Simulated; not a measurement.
Runs of the program on CuF2. It takes space group P-3m1 (No. 164, trigonal). Conventional cell: a = 2.937 Å, b = 2.937 Å, c = 4.737 Å, α = 90.00°, β = 90.00°, γ = 120.00°. Cu (site symmetry -3m) has 6 F at 2.07 Å as nearest neighbours. F (site symmetry 3m) has 3 Cu at 2.07 Å as nearest neighbours. The cell comes from a database or a generator and needn't be the stable form of this composition.

| level | spin | U | cutoff (eV) | gap on the mesh (eV) | pressure (GPa) | moment (μB) | largest force (eV/Å) |
| --- | --- | --- | --- | --- | --- | --- | --- |
| PBEsol+U | non-collinear, random start, SOC | Cu d U = 4 eV | 420 | (b) | -4.1 | - | 1.27 |
| r2SCAN+U | collinear, random start | Cu d U = 3 eV | 500 | 1.85 | -4.8 | 1.00 | 1.69 |
| r2SCAN+U | off | Cu d U = 6 eV | 500 | none | (a) | - | 0.98 |
| PBEsol+U | off | Cu d U = 4 eV | 420 | none | -3.3 | - | 1.01 |
| r2SCAN+U | collinear, ferromagnetic start | Cu d U = 3 eV | 500 | 1.85 | -4.8 | 1.00 | 1.69 |

Alike in all rows: task single point; potentials or basis built-in PAW; cell as given; k mesh 7 × 7 × 4; smearing gaussian 0.05 eV.

Question: Estimate the missing entries.

Answer: (a) -3.2; (b) 1.70.

Caveats: the PAW data sets come from PBE, with cores solved anew for the run's functional, which leaves a small shift of forces and pressure; the magnetic or orbital state may not be the lowest (some runs); odd divisions of the mesh miss points on the zone boundary, where band edges often lie, so the gap on the mesh can be too wide (some runs); forces of over 1 eV/Å show positions far from the minimum, so gaps and moduli don't describe the material at rest (some runs); a cell with one magnetic atom can't hold antiferromagnetic order, which such compounds often take (some runs); an odd number of electrons without spin polarisation forces a metal (some runs); a magnetic or distorted state may lie lower (some runs).

A k mesh can miss the band edges.

A gap of «none» marks a metal or a gap under the smearing width.

Wall times with 3 atoms in the input: PBEsol+U single point, 2.6 s; r2SCAN+U single point (3 runs), 8.4 to 76 s each; PBEsol+U single point with spin-orbit coupling, 5.7 min. They ran on 2 threads of Arm Neoverse V1. Launch command: `dft run input.yaml --threads 2 --pin off --max-ram 5632MiB --backend cpu --events-out ev --progress --plain --runs-dir out`. Each time covers all that its run computed. The hosts were shared, and the program was a development build.
